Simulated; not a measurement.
La2H3: stable or not

The cell was found from a structure generator's guess, not taken from experiment.

Level of theory: DFT PBE, scalar-relativistic, plane waves, PAW. Settings of the last relaxation (5-atom cell): 420 eV, 12×12×6 k points, Gaussian smearing of 0.10 eV, no spin polarisation.

```cif
data_structure
_symmetry_space_group_name_H-M 'P 1'
_symmetry_Int_Tables_number 1
_cell_length_a 3.8371
_cell_length_b 3.8371
_cell_length_c 6.4314
_cell_angle_alpha 90.000
_cell_angle_beta 90.000
_cell_angle_gamma 120.000
_cell_volume 82.00
loop_
_atom_site_label
_atom_site_type_symbol
_atom_site_fract_x
_atom_site_fract_y
_atom_site_fract_z
_atom_site_occupancy
La1 La 0.66667 0.33333 0.75756 1
La2 La 0.33333 0.66667 0.24244 1
H1 H 0.66667 0.33333 0.38050 1
H2 H 0.33333 0.66667 0.61950 1
H3 H 0.00000 0.00000 0.00000 1
```

The zero of energy is the elements' standard structures at the same level (H₂ as a molecule); no fitted shifts are applied.

Question: These tests were run: energy against the elements; random kick, then relaxation without symmetry; phonons on a 2×2×1 q mesh. What do they show?

Answer:

```tsv
test	result
energy against the elements	−0.47 eV/atom
random kick, then relaxation without symmetry	returns
phonons on a 2×2×1 q mesh	no imaginary mode on the mesh
```

It fails none of these tests. Whether a mixture of other phases lies lower isn't tested here.

The cell is a metal run without spin; a magnetic state may lie lower. With hydrogen, zero-point motion can shift formation energies by some tens of meV/atom. The kick test ran on a coarse mesh. The run for the phonons used a 12×12×6 k mesh and Fermi–Dirac smearing of 0.15 eV.

Wall-clock times, where recorded: PBE single point (5 atoms), 2.6 s; PBE cell relaxation (5 atoms), 22 s; PBE phonon run, 12 min. They ran on one thread of Arm Neoverse V1. Launch command: `dft run input.yaml --threads 1 --pin off --max-ram 3072MiB --backend cpu --events-out ev --progress --plain --runs-dir out`. Each time covers all that its run computed. The hosts were shared, and the program was a development build.
